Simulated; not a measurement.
Geometry optimisation: input, command and trajectory.

```yaml
crystal:
  lattice:
    - [0.0, 4.5301989624, 5.0510867645]
    - [3.8936807845, 0.0, 5.0510867645]
    - [3.8936807845, 4.5301989624, 0.0]
  atoms:
    - { symbol: Bi, position: [0.5, 0.5, 0.5] }
    - { symbol: Bi, position: [0.75, 0.75, 0.75] }
    - { symbol: S, position: [0.75, 0.25, 0.25] }
    - { symbol: S, position: [0.25, 0.75, 0.75] }
    - { symbol: S, position: [0.0, 0.5, 0.5] }
    - { symbol: S, position: [0.5, 0.0, 0.0] }
basis:
  ecutwfc: 420
kpoints:
  mp_grid: { grid: [4, 4, 4] }
hamiltonian:
  xc: pbe
scf:
  occupations: { method: gaussian, width: 0.1 }
  lower_state_search: "off"
output:
  forces: true
  stress: true
  eigenvalues: true
relax:
  adjacent_minimum: "off"
  f_tol: 0.04
  max_steps: 70
  cell: { stress_tol: 0.4 }
```

```bash
dft run input.yaml --threads 1 --pin off --max-ram 2560MiB --backend cpu --events-out ev --progress --plain --runs-dir out
```

Theory: DFT PBE, scalar-relativistic, plane waves, PAW.

Of 27 frames 10 are shown, positions in Å and forces in eV/Å; the SCF threshold varies from step to step. Steps run on the plane waves of an earlier cell, with a Pulay correction in the pressure. The basis is chosen afresh for the last frame, the zero of the energies, and at times for earlier ones too; energy and pressure step there, also at an unchanged geometry. Here that happened at steps 12 (-17 meV/atom, 0.9 GPa), 20 (-8 meV/atom, 0.4 GPa); the frames before carry an error of that size. The mark taken_back stands on steps that the optimiser undid.

```xyz
6
Lattice="0.0000 4.5302 5.0511 3.8937 0.0000 5.0511 3.8937 4.5302 0.0000" Properties=species:S:1:pos:R:3:forces:R:3 pbc="T T T" step=1 free_energy_over_end_meV_per_atom=2453.27 pressure_GPa=34.99
Bi    3.8937    4.5302    5.0511    0.0000    0.0000    0.0000
Bi    5.8405    6.7953    7.5766    0.0000    0.0000    0.0000
S     1.9468    4.5302    5.0511  -14.6595    0.0000    0.0000
S     5.8405    4.5302    5.0511   14.6595    0.0000    0.0000
S     3.8937    2.2651    2.5255  -14.6595    0.0000    0.0000
S     0.0000    2.2651    2.5255   14.6595    0.0000    0.0000
6
Lattice="0.0000 4.1866 4.5589 4.2350 0.0000 4.5589 4.2350 4.1866 0.0000" Properties=species:S:1:pos:R:3:forces:R:3 pbc="T T T" step=4 free_energy_over_end_meV_per_atom=322.03 pressure_GPa=0.75
Bi    4.2350    4.1866    4.5589    0.0000    0.0000    0.0000
Bi    6.3524    6.2798    6.8384    0.0000    0.0000    0.0000
S     1.7495    4.1866    4.5589   -0.8382    0.0000    0.0000
S     6.7204    4.1866    4.5589    0.8382    0.0000    0.0000
S     3.8670    2.0933    2.2795   -0.8382    0.0000    0.0000
S     0.3680    2.0933    2.2795    0.8382    0.0000    0.0000
6
Lattice="0.0000 3.9876 4.0060 4.7244 0.0000 4.0060 4.7244 3.9876 0.0000" Properties=species:S:1:pos:R:3:forces:R:3 pbc="T T T" step=7 free_energy_over_end_meV_per_atom=87.51 pressure_GPa=0.22
Bi    4.7244    3.9876    4.0060    0.0000    0.0000    0.0000
Bi    7.0867    5.9815    6.0091    0.0000    0.0000    0.0000
S     1.9732    3.9876    4.0060   -0.0074    0.0000    0.0000
S     7.4757    3.9876    4.0060    0.0074    0.0000    0.0000
S     4.3354    1.9938    2.0030   -0.0074    0.0000    0.0000
S     0.3890    1.9938    2.0030    0.0074    0.0000    0.0000
6
Lattice="0.0000 3.9144 3.9012 5.2115 0.0000 3.9012 5.2115 3.9144 0.0000" Properties=species:S:1:pos:R:3:forces:R:3 pbc="T T T" step=10 free_energy_over_end_meV_per_atom=86.21 pressure_GPa=-0.95 taken_back
Bi    5.2115    3.9144    3.9012    0.0000    0.0000    0.0000
Bi    7.8172    5.8717    5.8519    0.0000    0.0000    0.0000
S     2.5360    3.9144    3.9012   -0.1414    0.0000    0.0000
S     7.8870    3.9144    3.9012    0.1414    0.0000    0.0000
S     5.1417    1.9572    1.9506   -0.1414    0.0000    0.0000
S     0.0698    1.9572    1.9506    0.1414    0.0000    0.0000
6
Lattice="0.0000 3.9186 3.9225 5.1082 0.0000 3.9225 5.1082 3.9186 0.0000" Properties=species:S:1:pos:R:3:forces:R:3 pbc="T T T" step=13 free_energy_over_end_meV_per_atom=47.79 pressure_GPa=0.79
Bi    5.1082    3.9186    3.9225    0.0000    0.0000    0.0000
Bi    7.6622    5.8780    5.8837    0.0000    0.0000    0.0000
S     2.4196    3.9186    3.9225   -0.0003    0.0000    0.0000
S     7.7967    3.9186    3.9225    0.0003    0.0000    0.0000
S     4.9737    1.9593    1.9612   -0.0003    0.0000    0.0000
S     0.1345    1.9593    1.9612    0.0003    0.0000    0.0000
6
Lattice="0.0000 3.8839 3.8818 5.4399 0.0000 3.8818 5.4399 3.8839 0.0000" Properties=species:S:1:pos:R:3:forces:R:3 pbc="T T T" step=15 free_energy_over_end_meV_per_atom=33.62 pressure_GPa=0.39
Bi    5.4399    3.8839    3.8818    0.0000    0.0000    0.0000
Bi    8.1599    5.8259    5.8228    0.0000    0.0000    0.0000
S     2.7358    3.8839    3.8818   -0.0236    0.0000    0.0000
S     8.1441    3.8839    3.8818    0.0236    0.0000    0.0000
S     5.4558    1.9420    1.9409   -0.0236    0.0000    0.0000
S    -0.0158    1.9420    1.9409    0.0236    0.0000    0.0000
6
Lattice="0.0000 3.8373 3.8370 5.9633 0.0000 3.8370 5.9633 3.8373 0.0000" Properties=species:S:1:pos:R:3:forces:R:3 pbc="T T T" step=18 free_energy_over_end_meV_per_atom=26.96 pressure_GPa=0.16
Bi    5.9633    3.8373    3.8370    0.0000    0.0000    0.0000
Bi    8.9450    5.7560    5.7556    0.0000    0.0000    0.0000
S     3.2411    3.8373    3.8370    0.0024    0.0000    0.0000
S     8.6856    3.8373    3.8370   -0.0024    0.0000    0.0000
S     6.2228    1.9187    1.9185    0.0024    0.0000    0.0000
S    -0.2594    1.9187    1.9185   -0.0024    0.0000    0.0000
6
Lattice="0.0000 3.8265 3.8274 6.3415 0.0000 3.8274 6.3415 3.8265 0.0000" Properties=species:S:1:pos:R:3:forces:R:3 pbc="T T T" step=21 free_energy_over_end_meV_per_atom=11.94 pressure_GPa=0.37
Bi    6.3415    3.8265    3.8274    0.0000    0.0000    0.0000
Bi    9.5122    5.7398    5.7411    0.0000    0.0000    0.0000
S     3.6482    3.8265    3.8274   -0.0168    0.0000    0.0000
S     9.0347    3.8265    3.8274    0.0168    0.0000    0.0000
S     6.8189    1.9133    1.9137   -0.0168    0.0000    0.0000
S    -0.4775    1.9133    1.9137    0.0168    0.0000    0.0000
6
Lattice="0.0000 3.7435 3.7381 6.9088 0.0000 3.7381 6.9088 3.7435 0.0000" Properties=species:S:1:pos:R:3:forces:R:3 pbc="T T T" step=24 free_energy_over_end_meV_per_atom=4.73 pressure_GPa=0.26 taken_back
Bi    6.9088    3.7435    3.7381    0.0000    0.0000    0.0000
Bi   10.3632    5.6153    5.6072    0.0000    0.0000    0.0000
S     4.2213    3.7435    3.7381   -0.2865    0.0000    0.0000
S     9.5962    3.7435    3.7381    0.2865    0.0000    0.0000
S     7.6757    1.8718    1.8691   -0.2865    0.0000    0.0000
S    -0.7669    1.8718    1.8691    0.2865    0.0000    0.0000
6
Lattice="0.0000 3.7563 3.7568 6.8421 0.0000 3.7568 6.8421 3.7563 0.0000" Properties=species:S:1:pos:R:3:forces:R:3 pbc="T T T" step=27 free_energy_over_end_meV_per_atom=0.00 pressure_GPa=-0.11
Bi    6.8421    3.7563    3.7568    0.0000    0.0000    0.0000
Bi   10.2632    5.6345    5.6352    0.0000    0.0000    0.0000
S     4.1211    3.7563    3.7568   -0.0057    0.0000    0.0000
S     9.5632    3.7563    3.7568    0.0057    0.0000    0.0000
S     7.5422    1.8782    1.8784   -0.0057    0.0000    0.0000
S    -0.7000    1.8782    1.8784    0.0057    0.0000    0.0000
```

The start is a random arrangement. At the end the space group is I4_1/amd (tolerance 0.05 Å).

The run took 2.8 min on 1 thread of Arm Neoverse V2, with other jobs on the host, peak memory 0.47 GiB.

The k mesh is coarse. Spin–orbit coupling is left out, which can shift energies with elements as heavy as these.